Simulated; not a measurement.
An input:

```yaml
crystal:
  lattice:
    - [0.0, 1.8206593774, 1.8206593774]
    - [1.8206593774, 0.0, 1.8206593774]
    - [1.8206593774, 1.8206593774, 0.0]
  atoms:
    - { symbol: Fe, position: [0.0, 0.0, 0.0], spin: 2.63 }
hamiltonian:
  xc: blyp
  pseudopotentials:
    kind: paw
    paw:
      Fe: "pseudopotentials/Fe.paw"
basis:
  ecutwfc: 420
  fft_grid_basis: typed
kpoints:
  mp_grid: { grid: [16, 16, 16], shift: [0, 0, 0] }
magnetization:
  spin_polarized: true
scf:
  occupations: { method: fermi_dirac, width: 0.05 }
  lower_state_search: "off"
output:
  stress: true
```

Output

```
Engine: dft, aarch64-unknown-linux-gnu
Pseudopotentials: kind: paw
Pseudopotential: Fe, paw, valence charge 16, recommended cutoff 420 eV (normal) 
Functional definition: BLYP
  parameter beta = 0.0042
  parameter a = 0.04918
  parameter b = 0.132
  parameter c = 0.2533
  parameter d = 0.349
  exchange = b88_x(beta = beta)
  correlation = lyp_c(a = a, b = b, c = c, d = d)
Crystal: 1 atoms, lattice volume = 12.070 Å³
Basis set: ecut = 420 eV, 259 PW (Γ), exchange–correlation on 36×36×36 points (8 copies of the dense FFT grid, shifted against one another)
Bands: 14, of which v1, the nominal top of the filled ones, is band 8 counted from 1 (7 counted from 0)
Symmetry: 48 space group operations
Space group: Fm-3m (ITA 225), of the structure as read, at distance tolerance 2.3e-5 Å
Magnetic group: BNS 225.116 (UNI 1618), of the structure as read, at distance tolerance 2.3e-5 Å
k-points: 145 of 4096
Non-local potential: Fe, projectors of the file, l = 0: 3, l = 1: 2, l = 2: 3, l = 3: 1
PAW form: soft (Blöchl's): semilocal exchange-correlation on the pseudo side does not see the compensation charge
PAW frozen core: Fe, regenerated for the run's functional, and the local potential with it (the file was generated under x = pbe(κ = 0.804, μ = 0.2195149727645171), c = pbe(β = 0.06672455060314922))
PAW one-centre angular grid: Fe, 590 points (default); XC on 64 Gauss nodes
Initial density: superposition of atomic densities (chi_scale 0.1, normalization cell)
Starting moments: Σ|m| = 2.63 μB on 1 of 1 site
Initial wavefunctions: pseudopotential atomic-orbital guess
Functional: x = b88, c = lyp
iter 1 solved again at ethr=2.75e-4 eV; its pass at ethr=3.10e-3 eV (dr2=4.40e-2 eV) is discarded
SCF iter   1: F=—  HF=-4487.894647 eV  |F-HF|=—  |Δ(HF+E_count)|=         —  Δρ=3.39e-2 (↑1.54e-2 ↓3.39e-2)  dr2=4.42e-2  dr2_m=5.24e-2  M=2.489 μB ∫|m|=2.503 μB  β_m=1.00  ethr=2.75e-4  ⟨swp⟩=1.0  Hψ=25901  notcnv=0
SCF iter   2: F=—  HF=-4487.958632 eV  |F-HF|=—  |Δ(HF+E_count)|=   6.40e-2  Δρ=1.48e-2 (↑9.62e-3 ↓1.48e-2)  dr2=6.43e-3  dr2_m=1.22e-2  M=2.505 μB ∫|m|=2.564 μB  β_m=1.00  ethr=2.75e-4  ⟨swp⟩=2.9  Hψ=7462  notcnv=0
SCF iter   3: F=—  HF=-4487.967728 eV  |F-HF|=—  |Δ(HF+E_count)|=   9.10e-3  Δρ=7.54e-3 (↑4.04e-3 ↓7.54e-3)  dr2=4.00e-3  dr2_m=1.35e-3  M=2.516 μB ∫|m|=2.593 μB  β_m=1.00  ethr=4.02e-5  ⟨swp⟩=2.0  Hψ=7459  notcnv=0  defer=4
SCF iter   4: F=—  HF=-4487.987057 eV  |F-HF|=—  |Δ(HF+E_count)|=   1.93e-2  Δρ=3.36e-3 (↑3.36e-3 ↓1.41e-3)  dr2=2.97e-4  dr2_m=5.87e-4  M=2.528 μB ∫|m|=2.612 μB  β_m=1.00  ethr=2.50e-5  ⟨swp⟩=2.0  Hψ=7455  notcnv=0  defer=11
SCF iter   5: F=—  HF=-4488.002783 eV  |F-HF|=—  |Δ(HF+E_count)|=   1.57e-2  Δρ=1.93e-3 (↑1.93e-3 ↓8.99e-4)  dr2=9.18e-5  dr2_m=2.01e-4  M=2.535 μB ∫|m|=2.622 μB  β_m=1.00  ethr=1.86e-6  ⟨swp⟩=2.1  Hψ=6259  notcnv=0  defer=11
SCF iter   6: F=—  HF=-4488.012200 eV  |F-HF|=—  |Δ(HF+E_count)|=   9.42e-3  Δρ=1.11e-3 (↑5.59e-4 ↓1.11e-3)  dr2=2.87e-5  dr2_m=7.57e-5  M=2.539 μB ∫|m|=2.628 μB  β_m=0.30  ethr=5.74e-7  ⟨swp⟩=2.0  Hψ=6349  notcnv=0  defer=11
Mixer restart at iter 6: flushing history
spin-set hold released at iteration 6 (site moments contracting): the magnetisation degrees of freedom join the quasi-Newton model from the next iteration; the mixer history was flushed
SCF iter   7: F=—  HF=-4488.018132 eV  |F-HF|=—  |Δ(HF+E_count)|=   5.93e-3  Δρ=1.17e-3 (↑1.14e-3 ↓1.17e-3)  dr2=1.42e-6  dr2_m=1.46e-4  M=2.542 μB ∫|m|=2.633 μB  β_m=0.65  ethr=1.80e-7  ⟨swp⟩=2.0  Hψ=6358  notcnv=0  defer=11
SCF iter   8: F=—  HF=-4488.024324 eV  |F-HF|=—  |Δ(HF+E_count)|=   6.19e-3  Δρ=1.86e-3 (↑5.91e-4 ↓1.86e-3)  dr2=4.52e-4  dr2_m=5.02e-5  M=2.549 μB ∫|m|=2.645 μB  β_m=0.61  ethr=8.89e-9  ⟨swp⟩=3.1  Hψ=9650  notcnv=0  defer=12
SCF iter   9: F=—  HF=-4488.024276 eV  |F-HF|=—  |Δ(HF+E_count)|=   4.85e-5  Δρ=1.52e-3 (↑1.52e-3 ↓1.89e-4)  dr2=2.03e-4  dr2_m=5.49e-5  M=2.550 μB ∫|m|=2.646 μB  β_m=0.57  ethr=8.89e-9  ⟨swp⟩=3.1  Hψ=9380  notcnv=0  defer=12
SCF iter  10: F=—  HF=-4488.024247 eV  |F-HF|=—  |Δ(HF+E_count)|=   2.85e-5  Δρ=6.49e-4 (↑6.49e-4 ↓6.39e-5)  dr2=3.10e-5  dr2_m=1.21e-5  M=2.550 μB ∫|m|=2.647 μB  β_m=0.79  ethr=8.89e-9  ⟨swp⟩=2.1  Hψ=6626  notcnv=0  defer=12
SCF iter  11: F=—  HF=-4488.024243 eV  |F-HF|=—  |Δ(HF+E_count)|=   4.51e-6  Δρ=1.29e-4 (↑1.29e-4 ↓1.18e-5)  dr2=1.30e-6  dr2_m=4.50e-7  M=2.550 μB ∫|m|=2.647 μB  β_m=0.89  ethr=8.89e-9  ⟨swp⟩=2.0  Hψ=6291  notcnv=0  defer=12
iter 12 met the thresholds in force, and the SCF goes on: an eigenvalue changes by 0.59 meV, over its tolerance of 0.50 meV (output.eigenvalues, Limitations)
SCF iter  12: F=-4488.024242 eV  HF=-4488.024242 eV  |F-HF|=1.04e-8  |Δ(HF+E_count)|=   1.90e-7  Δρ=1.22e-5 (↑1.22e-5 ↓1.23e-6)  dr2=1.17e-8  dr2_m=4.12e-9  M=2.550 μB ∫|m|=2.647 μB  β_m=0.95  ethr=6.25e-10  ⟨swp⟩=2.9  Hψ=13751  notcnv=0
SCF iter  13: F=-4488.024242 eV  HF=-4488.024242 eV  |F-HF|=7.00e-11  |Δ(HF+E_count)|=   1.73e-9  Δρ=9.00e-7 (↑9.00e-7 ↓1.92e-7)  dr2=7.26e-11  dr2_m=1.88e-11  M=2.550 μB ∫|m|=2.647 μB  ethr=7.32e-11  ⟨swp⟩=2.0  Hψ=11522  notcnv=0
SCF 1 converged in 13 iterations: F = -4488.024242 eV  dr2 = 7.26e-11
SCF converged after 13 iterations
an eigenvalue changed by more than its tolerance at an iteration that met the thresholds in force, so the SCF went on 1 time: the last check found none over its tolerance
Magnetization: 2.5503 μB (9.2751 up, 6.7249 down)
Absolute magnetization: 2.6473 μB (∫|ρ↑−ρ↓|, with the PAW one-centre terms)
Spin contamination: 0.0422 ħ² per cell (⟨S²⟩ above its minimum at these occupations)
Per-site moments (μB) at R_I (Å): [(2.5872510413357355, 1.0621054883920946)]
Free energy (F): -4488.024242 eV
Harris-Foulkes:  -4488.024242 eV  (|F-HF|=7.00e-11)
Internal energy: -4488.014724 eV  (E = F + TS)
E sigma→0 (E₀):  -4488.019483 eV
Entropy (-TS):   -0.009518 eV (-9.518 meV/atom)
Fermi energy:    17.821069 eV
--- Per-component energies (eV) ---
  E_band       = -221.443024
  E_kinetic    = 349.683453
  E_local      = -2143.987630  (includes V_loc(G=0)·N_el)
  E_nonlocal   = 219.061522
  E_hartree    = 901.020574
  E_xc         = -115.530716
  E_vxc        = -148.400954  (∫ρ·V_xc dr)
  E_paw        = -1377.517314  (= ΣΔE_a)
  E_vpaw       = -299.840761  (= ΣTr[D̂ρ^β])
  E_aug_tail   = 0.000717  (compensation charges beyond the density's cutoff)
  E_ewald      = -2320.755278
  E_core_change = 0.009949  (= ΣΔE_core)
  E_smearing   = -0.009518  (= −TS)
  E_closure    = 0.000000  (closes the sum)
  Σ components = -4488.024242   (vs F -4488.024242, Δ=0.00e0)
--- Stress (GPa, compression-positive) ---
        6.213055       0.000000      -0.000000
       -0.000000       6.213055      -0.000000
        0.000000      -0.000000       6.213055
  P = ⅓ Tr σ = 6.2131 GPa (62.131 kbar)
```

Command:

```sh
dft run input.yaml --threads 2 --pin off --max-ram 5120MiB --backend cpu --events-out ev --progress --plain --runs-dir out
```

On 2 threads of Arm Neoverse V1 (shared host) this took about 3.1 s of wall time and 5.9 s of CPU time.
